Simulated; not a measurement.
Level of theory: DFT PBE, scalar-relativistic, plane waves, PAW. Settings: cutoff 420 eV, Γ-centred meshes spaced at most about 0.3 Å⁻¹, and about 0.25 Å⁻¹ or finer for metals (2π included), Gaussian smearing. No spin polarisation in the final relaxations.

These are static total energies at zero pressure.

Two relaxed structures of CuSn₅:

A.

```yaml
crystal:
  lattice:
    - [3.49920, 0.00000, 0.00000]
    - [-1.74960, 3.03039, 0.00000]
    - [0.00000, 0.00000, 14.37257]
  atoms:
    - { symbol: Cu, position: [0.00000, 0.00000, 0.50000] }
    - { symbol: Sn, position: [0.66667, 0.33333, 0.62790] }
    - { symbol: Sn, position: [0.33333, 0.66667, 0.37210] }
    - { symbol: Sn, position: [0.66667, 0.33333, 0.18788] }
    - { symbol: Sn, position: [0.00000, 0.00000, 0.00000] }
    - { symbol: Sn, position: [0.33333, 0.66667, 0.81212] }
```

B.

```yaml
crystal:
  lattice:
    - [3.47035, 0.00000, 0.00000]
    - [-1.73518, 3.00541, 0.00000]
    - [0.00000, 0.00000, 14.58801]
  atoms:
    - { symbol: Cu, position: [0.66667, 0.33333, 0.00000] }
    - { symbol: Sn, position: [0.33333, 0.66667, 0.87068] }
    - { symbol: Sn, position: [0.33333, 0.66667, 0.12932] }
    - { symbol: Sn, position: [0.33333, 0.66667, 0.50000] }
    - { symbol: Sn, position: [0.66667, 0.33333, 0.31510] }
    - { symbol: Sn, position: [0.66667, 0.33333, 0.68490] }
```

Question: Which would you expect to be lower, and how large is the difference?

Answer: A is lower, by 15 meV/atom. A has space group P-3m1 (No. 164), 25.4 Å³/atom and no gap on its mesh; B has Cu and Sn ordered on hcp sites, space group P-6m2 (No. 187), 25.4 Å³/atom and no gap. Even the lower one lies +0.10 eV/atom against the reference forms of the elements (uncorrected), so neither is stable at this level. In A, around Cu lie 6 Sn at 2.73 Å; around Sn on a site of symmetry 3m lie 3 Cu at 2.73 Å and 9 Sn at 3.33–3.50 Å; Sn on a second site of symmetry 3m has 12 Sn at 3.33–3.50 Å; 1 more site not described. In B, around Cu lie 6 Sn at 2.75 Å and 6 Cu at 3.47 Å; around Sn on a site of symmetry 3m lie 3 Cu at 2.75 Å and 9 Sn at 3.37–3.47 Å; Sn on a site of symmetry -6m2 is surrounded by 12 Sn at 3.36–3.47 Å; 1 more site not described. Both come from invented guesses.

Cells relaxed within their symmetry can be saddle points.

Of two of the runs behind this (PBE cell relaxation; inputs of 6 atoms), the shorter took 5.1 min of wall time and the longer 13 min, on one thread of Arm Neoverse V2. Launch command: `dft run input.yaml --threads 1 --pin off --max-ram 2560MiB --backend cpu --events-out ev --progress --plain --runs-dir out`. The hosts were shared with other jobs. The program was a development build.
